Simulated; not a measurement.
## LaY3O6 (P3m1) at 2 levels of theory

One geometry, relaxed with PBE; plane waves with PAW potentials, scalar-relativistic. No spin polarisation. Gaps are the least over mesh and band path; pressure is positive in compression.

```cif
data_structure
_symmetry_space_group_name_H-M 'P3m1'
_symmetry_Int_Tables_number 156
_cell_length_a 3.7435
_cell_length_b 3.7435
_cell_length_c 11.9389
_cell_angle_alpha 90.000
_cell_angle_beta 90.000
_cell_angle_gamma 120.000
_cell_volume 144.89
loop_
_atom_site_label
_atom_site_type_symbol
_atom_site_symmetry_multiplicity
_atom_site_Wyckoff_symbol
_atom_site_fract_x
_atom_site_fract_y
_atom_site_fract_z
_atom_site_occupancy
La1 La 1 b 0.33333 0.66667 0.11966 1
Y1 Y 1 c 0.66667 0.33333 0.37982 1
Y2 Y 1 c 0.66667 0.33333 0.86352 1
Y3 Y 1 b 0.33333 0.66667 0.62192 1
O1 O 1 c 0.66667 0.33333 0.18712 1
O2 O 1 c 0.66667 0.33333 0.67440 1
O3 O 1 b 0.33333 0.66667 0.33587 1
O4 O 1 b 0.33333 0.66667 0.81890 1
O5 O 1 a 0.00000 0.00000 0.99216 1
O6 O 1 a 0.00000 0.00000 0.50664 1
```

| level | cutoff (eV) | k mesh | gap (eV) | pressure (GPa) |
| --- | --- | --- | --- | --- |
| PBE | 420 | 6×6×2 | 4.01 | 0.0 |

Q: What comes out on the same cell with r2SCAN?

A:
```json
{"level": "r2SCAN", "cutoff (eV)": "500", "k mesh": "6×6×2", "gap (eV)": "4.47", "pressure (GPa)": "-2.1"}
```

Spin-orbit coupling matters for the bands of heavy elements and is left out.

The cell was found from a structure generator's guess, not taken from experiment.

Wall time of the runs with 10 atoms in the input, where recorded: PBE cell relaxation, 1.8 min; PBE single point, 5.2 min; r2SCAN single point, 6 min. They ran on one thread of Intel Xeon at 2.5 GHz (Skylake/Cascade Lake). Launch command: `dft run input.yaml --threads 1 --pin off --max-ram 2560MiB --backend cpu --events-out ev --progress --plain --runs-dir out`. Each time covers all that its run computed. The hosts were shared, so the times are rough. The program was a development build.
